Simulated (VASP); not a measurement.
# TiTe2 in VASP: further runs

The runs below take TiTe2 through single point, with PBE+D3(BJ).

All numbers are computed with VASP 6.6.1; they aren't measurements. Logs are shortened: lines on timing, memory, paths and dates and some standing lists are left out, and cuts for length are marked.

### 1 The structure

The cell holds a slab with vacuum, 3 atoms: a = 3.680 Å, b = 3.680 Å, c = 32.000 Å, α = 90.00°, β = 90.00°, γ = 120.00°.

The cell was built by a generator and needn't be a form met in nature.

### 2 Single point, PBE+D3(BJ)

The input, INCAR:

```
SYSTEM = TiTe2
ALGO = Fast ; DIPOL = 0.5 0.5 0.500
EDIFF = 1E-6 ; ENCUT = 520
GGA = PE ; IDIPOL = 3
ISIF = 2 ; ISMEAR = 0
IVDW = 12 ; LASPH = .True.
LCHARG = .False. ; LDIPOL = .True.
LREAL = .False. ; LWAVE = .False.
NBANDS = 19 ; NELM = 100
PREC = Accurate ; SIGMA = 0.1
```

The input, KPOINTS:

```
k-points
0
Gamma
  15 15 1
  0 0 0
```

The input, POSCAR:

```
TiTe2
1.0
    3.6798230275      0.0000000000      0.0000000000
   -1.8399115138      3.1868202232      0.0000000000
    0.0000000000      0.0000000000     32.0000000000
Ti Te
1 2
Direct
    0.0000000000      0.0000000000      0.5000000000
    0.3333333333      0.6666666667      0.5550640507
    0.6666666667      0.3333333333      0.4449359493
```

Potentials or basis: VASP PAW PBE potentials, release 64 (Ti_sv, Te).

Run with:

```bash
$ cat potpaw_PBE.64/Ti_sv/POTCAR potpaw_PBE.64/Te/POTCAR > POTCAR
$ mpirun -np 1 vasp_std > vasp.out
```

OUTCAR:

```text
SYSTEM = TiTe2
   EDIFF = 1E-6
   ENCUT = 520
   GGA = PE
   ISIF = 2
   ISMEAR = 0
   IVDW = 12
   LASPH = .True.
   LREAL = .False.
   NELM = 100
   PREC = Accurate
 IVDW          = 12

 ion  position               nearest neighbor table
   1  0.000  0.000  0.500-   2 2.76   3 2.76   2 2.76   3 2.76   3 2.76   2 2.76
   2  0.333  0.667  0.555-   1 2.76   1 2.76   1 2.76
   3  0.667  0.333  0.445-   1 2.76   1 2.76   1 2.76

  LATTYP: Found a hexagonal cell.
 ALAT       =     3.6798230275
 C/A-ratio  =     8.6960703710

  Lattice vectors:

 A1 = (   3.6798230275,   0.0000000000,   0.0000000000)
 A2 = (  -1.8399115138,   3.1868202232,   0.0000000000)
 A3 = (   0.0000000000,   0.0000000000,  32.0000000000)

Analysis of symmetry for initial positions (statically):
=====================================================================
 Subroutine PRICEL returns:
 Original cell was already a primitive cell.

 Routine SETGRP: Setting up the symmetry group for a
 hexagonal supercell.

 Subroutine GETGRP returns: Found 12 space group operations
 (whereof 12 operations were pure point group operations)
 out of a pool of 24 trial point group operations.

The static configuration has the point symmetry D_3d.

Analysis of symmetry for dynamics (positions and initial velocities):
=====================================================================
 Subroutine PRICEL returns:
 Original cell was already a primitive cell.

 Routine SETGRP: Setting up the symmetry group for a
 hexagonal supercell.

 Subroutine GETGRP returns: Found 12 space group operations
 (whereof 12 operations were pure point group operations)
 out of a pool of 24 trial point group operations.

The dynamic configuration has the point symmetry D_3d.

 Subroutine INISYM returns: Found 12 space group operations
 (whereof 12 operations are pure point group operations),
 and found     1 'primitive' translations

----------------------------------------------------------------------------------------

                                     Primitive cell

  volume of cell :     375.2619

  direct lattice vectors                    reciprocal lattice vectors
     3.679823027  0.000000000  0.000000000     0.271752199  0.156896205  0.000000000
    -1.839911514  3.186820223  0.000000000     0.000000000  0.313792411  0.000000000
     0.000000000  0.000000000 32.000000000     0.000000000  0.000000000  0.031250000

  length of vectors
     3.679823027  3.679823027 32.000000000     0.313792411  0.313792411  0.031250000

  position of ions in fractional coordinates (direct lattice)
     0.000000000  0.000000000  0.500000000
     0.333333333  0.666666667  0.555064051
     0.666666667  0.333333333  0.444935949

  ion indices of the primitive-cell ions
   primitive index   ion index
                 1           1
                 2           2
                 3           3

----------------------------------------------------------------------------------------

 KPOINTS: k-points

Automatic generation of k-mesh.
 Grid dimensions read from file:
 generate k-points for:   15   15    1

 Generating k-lattice:

  Cartesian coordinates                     Fractional coordinates (reciprocal lattice)
     0.018116813  0.010459747  0.000000000     0.066666667  0.000000000  0.000000000
     0.000000000  0.020919494  0.000000000     0.000000000  0.066666667  0.000000000
     0.000000000  0.000000000  0.031250000     0.000000000  0.000000000  1.000000000

  Length of vectors
     0.020919494  0.020919494  0.031250000

  Shift w.r.t. Gamma in fractional coordinates (k-lattice)
     0.000000000  0.000000000  0.000000000

 Subroutine IBZKPT returns following result:
 ===========================================

 Found     27 irreducible k-points:

 Following reciprocal coordinates:
            Coordinates               Weight
  0.000000  0.000000  0.000000      1.000000
  0.066667 -0.000000  0.000000      6.000000
  0.133333  0.000000  0.000000      6.000000
  0.200000  0.000000  0.000000      6.000000
  0.266667  0.000000  0.000000      6.000000
  0.333333  0.000000  0.000000      6.000000
[... 16 lines left out ...]
  0.333333  0.200000  0.000000     12.000000
  0.400000  0.200000  0.000000      6.000000
 [... further k-points ...]
   k-points           NKPTS =     27   k-points in BZ     NKDIM =     27   number of bands    NBANDS=     19
   number of dos      NEDOS =    301   number of ions     NIONS =      3
   total plane-waves  NPLWV = 188160
   dimension x,y,z NGX =    28 NGY =   28 NGZ =  240
   dimension x,y,z NGXF=    56 NGYF=   56 NGZF=  480
   ions per type =               1   2
   NGX,Y,Z   is equivalent  to a cutoff of  12.65, 12.65, 12.47 a.u.
   NGXF,Y,Z  is equivalent  to a cutoff of  25.30, 25.30, 24.94 a.u.
 SYSTEM =  TiTe2
   PREC   = accura    normal or accurate (medium, high low for compatibility)
   ISTART =      0    job   : 0-new  1-cont  2-samecut
   ICHARG =      2    charge: 1-file 2-atom 10-const
   ISPIN  =      1    spin polarized calculation?
   LNONCOLLINEAR =      F non collinear calculations
   LSORBIT =      F    spin-orbit coupling
   LASPH  =      T    aspherical Exc in radial PAW
   ENCUT  =  520.0 eV  38.22 Ry    6.18 a.u.   6.84  6.84 59.50*2*pi/ulx,y,z
   NELM   =    100;   NELMIN=  2; NELMDL= -5     # of ELM steps
   EDIFF  = 0.1E-05   stopping-criterion for ELM
   LREAL  =      F    real-space projection
   EDIFFG = 0.1E-04   stopping-criterion for IOM
   NSW    =      0    number of steps for IOM
   IBRION =     -1    ionic relax: 0-MD 1-quasi-New 2-CG
   NFREE  =      0    steps in history (QN), initial steepest desc. (CG)
   ISIF   =      2    stress and relaxation
   ISYM   =      2    0-nonsym 1-usesym 2-fastsym
   POTIM  = 0.5000    time-step for ionic-motion
   TEBEG  =    0.0;   TEEND  =   0.0 temperature during run
   PSTRESS=    0.0 pullay stress
   NELECT =      24.0000    total number of electrons
   NUPDOWN=      -1.0000    fix difference up-down
   EMIN   =  10.00;   EMAX   =-10.00  energy-range for DOS
   EFERMI =   0.00;   METHOD = LEGACY
   ISMEAR =     0;   SIGMA  =   0.10  broadening in eV -4-tet -1-fermi 0-gaus
   EFERMI_NEDOS =   21; number of points for ismear=-14 and -15
   IALGO  =     68    algorithm
   IMIX   =      4    mixing-type and parameters
     AMIX     =   0.40;   BMIX     =  1.00
     AMIX_MAG =   1.60;   BMIX_MAG =  1.00
  volume/ion in A,a.u.               =     125.09       844.13
  Fermi-wavevector in a.u.,A,eV,Ry     =   0.654687  1.237179  5.831663  0.428615
  Thomas-Fermi vector in A             =   1.725324
   LORBIT       =      0    0 simple, 1 ext, 2 COOP (PROOUT), +10 PAW based schemes
   GGA     = PE    functional components
   LHFCALC =     F    Hartree Fock is set to
   AEXX    =    0.0000 exact exchange contribution
   IVDW    =    12    specifies the selected vdW correction
   LEPSILON=     F    determine dielectric tensor
   LRPA    =     F    only Hartree local field effects (RPA)
 non-spin polarized calculation
 RMM-DIIS sequential band-by-band and
 Gauss-broadening in eV      SIGMA  =   0.10
  energy-cutoff  :      520.00
  volume of cell :      375.26
 maximum number of plane-waves:     10150
 NGX is ok and might be reduce to    28
   NGX = 13   NGY = 13   NGZ =119

 number of electron      24.0000002 magnetization

 dipolmoment           0.000000      0.000000     -0.000000 electrons x Angstroem

 Free energy of the ion-electron system (eV)
  ---------------------------------------------------
  ext. energy  EPLUGINS =         0.00000000
  ---------------------------------------------------
  free energy    TOTEN  =       -16.17233909 eV

  energy without entropy =      -16.16583580  energy(sigma->0) =      -16.16908744

 E-fermi :  -2.2529     XC(G=0):  -2.4614

 val. band max:       -2.2648307211   @ k =   0.0667   0.0667   0.0000
 cond. band min:      -2.2420829933   @ k =   0.1333   0.0000   0.0000
 fundamental gap:      0.0227477278
 Fermi energy:        -2.2528751656

 k-point     1 :       0.0000    0.0000    0.0000
  band No.  band energies     occupation
      1     -59.6916      2.00000
      2     -35.9431      2.00000
      3     -35.9431      2.00000
      4     -35.9190      2.00000
      5     -14.4973      2.00000
      6     -13.6911      2.00000
[... 11 lines left out ...]
     18       1.7922      0.00000
     19       2.1073      0.00000

 k-point     2 :       0.0667   -0.0000    0.0000
  band No.  band energies     occupation
      1     -59.6914      2.00000
      2     -35.9454      2.00000
      3     -35.9436      2.00000
      4     -35.9185      2.00000
      5     -14.4443      2.00000
      6     -13.6544      2.00000
[... 11 lines left out ...]
     18       1.8847      0.00000
     19       2.1713      0.00000

 k-point     3 :       0.1333    0.0000    0.0000
  band No.  band energies     occupation
      1     -59.6909      2.00000
      2     -35.9521      2.00000
      3     -35.9452      2.00000
      4     -35.9170      2.00000
      5     -14.2882      2.00000
      6     -13.5472      2.00000
[... 11 lines left out ...]
     18       2.1063      0.00000
     19       2.3683      0.00000

 k-point     4 :       0.2000    0.0000    0.0000
  band No.  band energies     occupation
      1     -59.6901      2.00000
      2     -35.9619      2.00000
      3     -35.9474      2.00000
      4     -35.9147      2.00000
      5     -14.0391      2.00000
      6     -13.3792      2.00000
[... 11 lines left out ...]
     18       2.4128      0.00000
     19       2.6773      0.00000

 k-point     5 :       0.2667    0.0000    0.0000
  band No.  band energies     occupation
      1     -59.6893      2.00000
      2     -35.9731      2.00000
      3     -35.9500      2.00000
      4     -35.9121      2.00000
      5     -13.7166      2.00000
      6     -13.1691      2.00000
[... 11 lines left out ...]
     18       2.7615      0.00000
     19       3.0396      0.00000

 k-point     6 :       0.3333    0.0000    0.0000
  band No.  band energies     occupation
      1     -59.6884      2.00000
      2     -35.9837      2.00000
      3     -35.9525      2.00000
      4     -35.9096      2.00000
      5     -13.3559      2.00000
      6     -12.9481      2.00000
[... 11 lines left out ...]
     18       2.6254      0.00000
     19       3.2680      0.00000

 k-point     7 :       0.4000    0.0000    0.0000
  band No.  band energies     occupation
      1     -59.6878      2.00000
      2     -35.9921      2.00000
      3     -35.9544      2.00000
      4     -35.9077      2.00000
      5     -13.0157      2.00000
      6     -12.7638      2.00000
[... 11 lines left out ...]
     18       2.2419      0.00000
     19       3.0119      0.00000

 k-point     8 :       0.4667   -0.0000    0.0000
  band No.  band energies     occupation
      1     -59.6874      2.00000
      2     -35.9966      2.00000
      3     -35.9555      2.00000
      4     -35.9066      2.00000
      5     -12.7815      2.00000
      6     -12.6748      2.00000
[... 256 lines left out ...]
 k-point    20 :       0.4000    0.1333    0.0000
  band No.  band energies     occupation
      1     -59.6872      2.00000
      2     -35.9937      2.00000
      3     -35.9611      2.00000
      4     -35.9061      2.00000
      5     -12.7038      2.00000
      6     -12.6219      2.00000
[... 11 lines left out ...]
     18       2.6421      0.00000
     19       3.0671      0.00000

 k-point    21 :       0.2000    0.2000    0.0000
  band No.  band energies     occupation
      1     -59.6882      2.00000
      2     -35.9813      2.00000
      3     -35.9581      2.00000
      4     -35.9090      2.00000
      5     -13.2739      2.00000
      6     -12.8938      2.00000
[... 11 lines left out ...]
     18       3.3352      0.00000
     19       3.3784      0.00000

 k-point    22 :       0.2667    0.2000    0.0000
  band No.  band energies     occupation
      1     -59.6876      2.00000
      2     -35.9864      2.00000
      3     -35.9627      2.00000
      4     -35.9072      2.00000
      5     -12.9591      2.00000
      6     -12.7145      2.00000
[... 11 lines left out ...]
     18       3.0759      0.00000
     19       3.6371      0.00000

 k-point    23 :       0.3333    0.2000    0.0000
  band No.  band energies     occupation
      1     -59.6872      2.00000
      2     -35.9895      2.00000
      3     -35.9661      2.00000
      4     -35.9060      2.00000
      5     -12.7066      2.00000
      6     -12.5921      2.00000
[... 11 lines left out ...]
     18       2.8397      0.00000
     19       3.4291      0.00000

 k-point    24 :       0.4000    0.2000    0.0000
  band No.  band energies     occupation
      1     -59.6870      2.00000
      2     -35.9906      2.00000
      3     -35.9674      2.00000
      4     -35.9055      2.00000
      5     -12.5880      2.00000
      6     -12.5683      2.00000
[... 11 lines left out ...]
     18       2.8611      0.00000
     19       3.2840      0.00000

 [... further k-points ...]

------------------------ aborting loop because EDIFF is reached ----------------------------------------

 vacuum level on the upper side and lower side of the slab       (xc-potential included)        -0.006        -0.006

 Edisp (eV)   -1.07856

 E8    (eV) :    -0.5286

  FORCE on cell =-STRESS in cart. coord.  units (eV):
  Direction    XX          YY          ZZ          XY          YZ          ZX
  --------------------------------------------------------------------------------------
  -------------------------------------------------------------------------------------
  Total      -0.02084    -0.02084     0.02080     0.00000     0.00000     0.00000
  in kB      -0.08898    -0.08898     0.08882     0.00000     0.00000     0.00000
  external pressure =       -0.03 kB  Pullay stress =        0.00 kB

 VOLUME and BASIS-vectors are now :
 -----------------------------------------------------------------------------
  energy-cutoff  :      520.00
  volume of cell :      375.26
      direct lattice vectors                 reciprocal lattice vectors
     3.679823027  0.000000000  0.000000000     0.271752199  0.156896205  0.000000000
    -1.839911514  3.186820223  0.000000000     0.000000000  0.313792411  0.000000000
     0.000000000  0.000000000 32.000000000     0.000000000  0.000000000  0.031250000

 POSITION                                       TOTAL-FORCE (eV/Angst)
 -----------------------------------------------------------------------------------
      0.00000      0.00000     16.00000         0.000000      0.000000      0.000000
     -0.00000      2.12455     17.76205         0.000000      0.000000      0.009813
      1.83991      1.06227     14.23795         0.000000      0.000000     -0.009813
 -----------------------------------------------------------------------------------
    total drift:                               -0.000000     -0.000000      0.000000

  FREE ENERGIE OF THE ION-ELECTRON SYSTEM (eV)
  ---------------------------------------------------
  free  energy   TOTEN  =       -17.2508974727 eV

  energy  without entropy=      -17.2443941886  energy(sigma->0) =      -17.24764583

 vacuum level on the upper side and lower side of the slab         2.465         2.465
```

It took 4.1 min on 1 thread of Intel Xeon 6975P-C (Granite Rapids), shared host; peak memory 0.58 GiB.

What came out:

| Quantity | Value |
| --- | --- |
| Free energy | -17.2509 eV |
| Largest force | 0.010 eV/Å |
| Band gap on the k mesh | none (metal or under the smearing width) |
| Dispersion energy per atom | -0.360 eV |

Forces on the atoms (eV/Å):
```
Ti   0.000  0.000  0.000
Te   0.000  0.000  0.010
Te   0.000  0.000 -0.010
```

Spin-orbit coupling is left out, which matters for the levels of Te.

### 3 Single point, PBE+D3(BJ)

This run uses another cell than the first one, of 126.35 Å³/atom, 1.010 times its volume.

The input, INCAR:

```
SYSTEM = TiTe2
PREC = Accurate
ENCUT = 520
EDIFF = 1E-7
ISMEAR = 0
SIGMA = 0.1
LREAL = .FALSE.
LASPH = .TRUE.
NELM = 100
ALGO = Fast
ISIF = 2
LWAVE = .FALSE.
LCHARG = .FALSE.
LDIPOL = .TRUE.
IDIPOL = 3
DIPOL = 0.5 0.5 0.500
GGA = PE
IVDW = 12
NBANDS = 19
```

The input, KPOINTS:

```
Automatic mesh
0
G
  15 15 1
  0 0 0
```

The input, POSCAR:

```
TiTe2
1.0
    3.6983797683      0.0000000000      0.0000000000
   -1.8491898842      3.2028908322      0.0000000000
    0.0000000000      0.0000000000     32.0000000000
Ti Te
1 2
Direct
    0.0000000000      0.0000000000      0.5000000000
    0.3333333333      0.6666666667      0.5546483463
    0.6666666667      0.3333333333      0.4453516537
```

Potentials or basis: VASP PAW PBE potentials, release 64 (Ti_sv, Te).

Run with:

```bash
$ cat potpaw_PBE.64/Ti_sv/POTCAR potpaw_PBE.64/Te/POTCAR > POTCAR
$ mpirun -np 1 vasp_std > vasp.out
```

OUTCAR:

```text
SYSTEM = TiTe2
   PREC = Accurate
   ENCUT = 520
   EDIFF = 1E-7
   ISMEAR = 0
   LREAL = .FALSE.
   LASPH = .TRUE.
   NELM = 100
   ISIF = 2
   GGA = PE
   IVDW = 12
 IVDW          = 12

 ion  position               nearest neighbor table
   1  0.000  0.000  0.500-   2 2.76   3 2.76   3 2.76   2 2.76   3 2.76   2 2.76
   2  0.333  0.667  0.555-   1 2.76   1 2.76   1 2.76
   3  0.667  0.333  0.445-   1 2.76   1 2.76   1 2.76

  LATTYP: Found a hexagonal cell.
 ALAT       =     3.6983797683
 C/A-ratio  =     8.6524375550

  Lattice vectors:

[... 734 lines left out ...]
  --------------------------------------------------------------------------------------
  -------------------------------------------------------------------------------------
  Total      -0.16799    -0.16799     0.17847     0.00000     0.00000     0.00000
  in kB      -0.71004    -0.71004     0.75435     0.00000     0.00000     0.00000
  external pressure =       -0.22 kB  Pullay stress =        0.00 kB

 VOLUME and BASIS-vectors are now :
 -----------------------------------------------------------------------------
  energy-cutoff  :      520.00
  volume of cell :      379.06
      direct lattice vectors                 reciprocal lattice vectors
     3.698379768  0.000000000  0.000000000     0.270388674  0.156108973  0.000000000
    -1.849189884  3.202890832  0.000000000     0.000000000  0.312217947  0.000000000
     0.000000000  0.000000000 32.000000000     0.000000000  0.000000000  0.031250000

 POSITION                                       TOTAL-FORCE (eV/Angst)
 -----------------------------------------------------------------------------------
      0.00000      0.00000     16.00000         0.000000      0.000000      0.000000
     -0.00000      2.13526     17.74875         0.000000     -0.000000      0.054496
      1.84919      1.06763     14.25125        -0.000000      0.000000     -0.054496
 -----------------------------------------------------------------------------------
    total drift:                                0.000000     -0.000000      0.000000

  FREE ENERGIE OF THE ION-ELECTRON SYSTEM (eV)
  ---------------------------------------------------
  free  energy   TOTEN  =       -17.2492074862 eV

  energy  without entropy=      -17.2429850380  energy(sigma->0) =      -17.24609626

 vacuum level on the upper side and lower side of the slab         2.444         2.444
```

stdout:

```text
POSCAR found type information on POSCAR TiTe
 POSCAR found :  2 types and       3 ions
 scaLAPACK will be used
 LDA part: xc-table for (Slater+PW92), standard interpolation
 POSCAR, INCAR and KPOINTS ok, starting setup
[... 15 lines left out ...]
WARNING in EDDRMM: call to ZHEGV failed, returncode =   8  4     11
 num prob RMM:  29    -0.161782727473E+02   -0.61076E-06   -0.52894E-06  1117   0.528E-03    0.425E-04
 num prob  num prob  num prob RMM:  30    -0.161782731923E+02   -0.44498E-06   -0.32977E-06  1071   0.445E-03    0.166E-04
WARNING in EDDRMM: call to ZHEGV failed, returncode =   6  3     11
 num prob RMM:  31    -0.161782734505E+02   -0.25822E-06   -0.25391E-06   951   0.362E-03    0.276E-04
 num prob  num prob  num prob RMM:  32    -0.161782736042E+02   -0.15366E-06   -0.15536E-06   910   0.317E-03    0.260E-04
 num prob RMM:  34    -0.161782737999E+02   -0.71512E-07   -0.73730E-07   826   0.245E-03
```

It took 4.9 min on 1 thread of Intel Xeon 6975P-C (Granite Rapids), shared host; peak memory 0.57 GiB.

Results:

* Free energy: -17.2492 eV
* Largest force: 0.054 eV/Å
* Band gap on the k mesh: none (metal or under the smearing width)
* Dispersion energy per atom: -0.357 eV

Forces on the atoms (eV/Å):
```
Ti   0.000  0.000  0.000
Te   0.000  0.000  0.054
Te   0.000  0.000 -0.054
```
